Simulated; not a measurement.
Correcting a cheap level on O-containing molecules

The atomisation enthalpy at 298 K in kJ/mol of 6 O-containing molecules: x at BLYP/cc-pVDZ, y from tabulated heats of molecules and atoms (Active Thermochemical Tables, CRC Handbook of Chemistry and Physics). Shapes, held fixed at every level: PBE0-D4/def2-TZVP. Flexible molecules stand in one conformer, not always the lowest. Computed values hold a harmonic thermal term (PBE0-D4/def2-TZVP) and the atoms' spin-orbit lowering. Programs: an electronic-structure code.

```
                 molecule  x (kJ/mol)  y (kJ/mol)
          C2H6O (ethanol)        3133        3226
    C3H6O (allyl alcohol)        3734           ?
  C3H6O (propionaldehyde)        3808        3893
          C3H6O (acetone)        3841        3924
       C3H8O (1-propanol)        4268        4399
C3H8O2 (dimethoxymethane)        4638        4742
```

Task: Fit y = c + s·x to the known rows and predict y for C3H6O (allyl alcohol).

Result: 
1. Means of the 5 rows: x = 3937.60, y = 4036.8.
2. Σ(Δx)² = 1273233, Σ(Δx·Δy) = 1295496, so the slope is 1295496/1273233 = 1.0175.
3. Intercept: 4036.8 − (1.0175) × 3937.60 = 30.3. The largest residual of the fit is 26.
4. C3H6O (allyl alcohol): 30.3 + 1.0175 × 3734 = 3830 kJ/mol.

The tabulated heats give 3832 kJ/mol, so the prediction is off by -2 kJ/mol, within the largest residual. Uncorrected, BLYP/cc-pVDZ misses it by -98 kJ/mol, and the other rows by 99 on average. The line removes about 100 % of this miss. Left out in turn, the other rows are missed by 23 kJ/mol on average, so much of the error is systematic among these molecules.

Run times: 39 timed runs behind this took 0.1 s to 3.4 min of wall time each (median 5.1 s), on 1 to 4 threads of various Arm Neoverse and Intel Xeon processors (where recorded). Launch command of the longest: `dft run run.yaml --threads 1 --pin off --max-ram 2610MiB --events-out events.jsonl --progress --plain --runs-dir runs`. Some hosts were shared, and the program was a development build.
